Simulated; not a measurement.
The calculation used DFT PBE, scalar-relativistic, plane waves, PAW. Settings: cutoff 420 eV, Γ-centred meshes spaced at most about 0.3 Å⁻¹ (2π included), Gaussian smearing. No spin polarisation.

Each guess is relaxed in cell and atoms at zero pressure, on a coarse mesh first where it starts far from rest and then on a converged one. The steps can't lower the symmetry of the start, but it can rise. Energies are static (0 K, no zero-point motion).

Two unrelaxed guesses for PdPt₃Se₈:

A.

```yaml
crystal:
  lattice:
    - [3.94547, 0.00000, 0.00000]
    - [-1.97273, 3.41688, 0.00000]
    - [0.00000, 0.00000, 21.45216]
  atoms:
    - { symbol: Pd, position: [0.00000, 0.00000, 0.00000] }
    - { symbol: Pt, position: [0.00000, 0.00000, 0.25000] }
    - { symbol: Pt, position: [0.00000, 0.00000, 0.50000] }
    - { symbol: Pt, position: [0.00000, 0.00000, 0.75000] }
    - { symbol: Se, position: [0.33333, 0.66667, 0.06250] }
    - { symbol: Se, position: [0.33333, 0.66667, 0.31250] }
    - { symbol: Se, position: [0.33333, 0.66667, 0.56250] }
    - { symbol: Se, position: [0.33333, 0.66667, 0.81250] }
    - { symbol: Se, position: [0.66667, 0.33333, 0.18750] }
    - { symbol: Se, position: [0.66667, 0.33333, 0.43750] }
    - { symbol: Se, position: [0.66667, 0.33333, 0.68750] }
    - { symbol: Se, position: [0.66667, 0.33333, 0.93750] }
```

B.

```yaml
crystal:
  lattice:
    - [3.94547, 0.00000, 0.00000]
    - [-1.97273, 3.41688, 0.00000]
    - [0.00000, 0.00000, 21.45216]
  atoms:
    - { symbol: Pd, position: [0.00000, 0.00000, 0.50000] }
    - { symbol: Pt, position: [0.00000, 0.00000, 0.75000] }
    - { symbol: Pt, position: [0.00000, 0.00000, 0.00000] }
    - { symbol: Pt, position: [0.00000, 0.00000, 0.25000] }
    - { symbol: Se, position: [0.33333, 0.66667, 0.81250] }
    - { symbol: Se, position: [0.33333, 0.66667, 0.06250] }
    - { symbol: Se, position: [0.33333, 0.66667, 0.31250] }
    - { symbol: Se, position: [0.33333, 0.66667, 0.56250] }
    - { symbol: Se, position: [0.66667, 0.33333, 0.93750] }
    - { symbol: Se, position: [0.66667, 0.33333, 0.18750] }
    - { symbol: Se, position: [0.66667, 0.33333, 0.43750] }
    - { symbol: Se, position: [0.66667, 0.33333, 0.68750] }
```

Question: Do they relax into the same structure? If not, which is lower?

Answer: Yes. Both fall into one structure. A: P-3m1 at 24.1 Å³/atom → P-3m1 at 25.4 Å³/atom; B: P-3m1 at 24.1 Å³/atom → P-3m1 at 25.4 Å³/atom. Conventional cell: a = 3.752 Å, c = 25.001 Å. Pd has 6 Se at 2.53 Å; Pt on a site of symmetry 3m is surrounded by 6 Se at 2.53 Å; Pt on a site of symmetry -3m has 6 Se at 2.53 Å; Se on its first site has 3 Pd at 2.53 Å; 3 more sites not described.

```cif
data_structure
_symmetry_space_group_name_H-M 'P 1'
_symmetry_Int_Tables_number 1
_cell_length_a 3.7516
_cell_length_b 3.7516
_cell_length_c 25.0014
_cell_angle_alpha 90.000
_cell_angle_beta 90.000
_cell_angle_gamma 120.000
_cell_volume 304.73
loop_
_atom_site_label
_atom_site_type_symbol
_atom_site_fract_x
_atom_site_fract_y
_atom_site_fract_z
_atom_site_occupancy
Pd1 Pd 0.00000 0.00000 0.00000 1
Pt1 Pt 0.00000 0.00000 0.24461 1
Pt2 Pt 0.00000 0.00000 0.50000 1
Pt3 Pt 0.00000 0.00000 0.75538 1
Se1 Se 0.33333 0.66667 0.05209 1
Se2 Se 0.33333 0.66667 0.29693 1
Se3 Se 0.33333 0.66667 0.55227 1
Se4 Se 0.33333 0.66667 0.80763 1
Se5 Se 0.66667 0.33333 0.19237 1
Se6 Se 0.66667 0.33333 0.44773 1
Se7 Se 0.66667 0.33333 0.70307 1
Se8 Se 0.66667 0.33333 0.94791 1
```

Cells without such a test can be saddle points. Shaken at random and relaxed again, the end of A came back. No dispersion correction is applied, so the spacing and binding between layers, chains or molecules are poorly described. These runs have no spin–orbit coupling, which can matter for Pt.
